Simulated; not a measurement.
**Two states of TiCuS₂**

```yaml
crystal:
  lattice:
    - [0.00000, 5.26343, 0.00000]
    - [5.26343, 0.00000, 0.00000]
    - [2.63172, 2.63172, -5.15425]
  atoms:
    - { symbol: Cu, position: [0.00000, 0.00000, 0.00000] }
    - { symbol: Cu, position: [0.75000, 0.25000, 0.50000] }
    - { symbol: Ti, position: [0.50000, 0.50000, 0.00000] }
    - { symbol: Ti, position: [0.25000, 0.75000, 0.50000] }
    - { symbol: S, position: [0.37500, 0.39700, 0.75000] }
    - { symbol: S, position: [0.60300, 0.12500, 0.25000] }
    - { symbol: S, position: [0.87500, 0.85300, 0.75000] }
    - { symbol: S, position: [0.14700, 0.62500, 0.25000] }
```

The numbers come from plane-wave PAW DFT: PBE, with U_eff = 2.43 eV on Cu d, U_eff = 2.71 eV on Ti d (all-electron-ortho-atomic projectors), 420 eV, 5×5×5 Γ-centred k points, fermi-dirac occupations (width 0.1 eV). Nothing was relaxed.

State A: Ti3 up, Ti4 up (collinear spin). State B: Ti3 down, Ti4 up (collinear spin).

Problem. Which state is lower, and how do they differ?

Solution. State A is lower by 7.3 meV an atom at zero smearing. So small a gap isn't resolved on this mesh where a state is a metal.

| state | free energy (meV/atom) | largest moment in a small sphere (μB) | net moment (μB/cell) | gap on mesh (eV) | pressure (GPa) | largest force (eV/Å) |
| --- | --- | --- | --- | --- | --- | --- |
| A | 0.0 | 0.73 | 1.99 | 0.07 (under the smearing) | 18.5 | 2.85 |
| B | 7.7 | 0.55 | 0.00 | 0.83 | 18.4 | 2.88 |

Origin: a known structure type with other elements, at an estimated volume, so it need not be a known compound. Caveats: atoms or cell far from equilibrium; an odd or shifted mesh can miss the band edges, so this level's true gap may be smaller.

Of two timed runs behind this (inputs of 8 atoms), the shorter needed 1.7 min of wall time and the longer 1.9 min, on one thread (processor not recorded). The program was a development build.
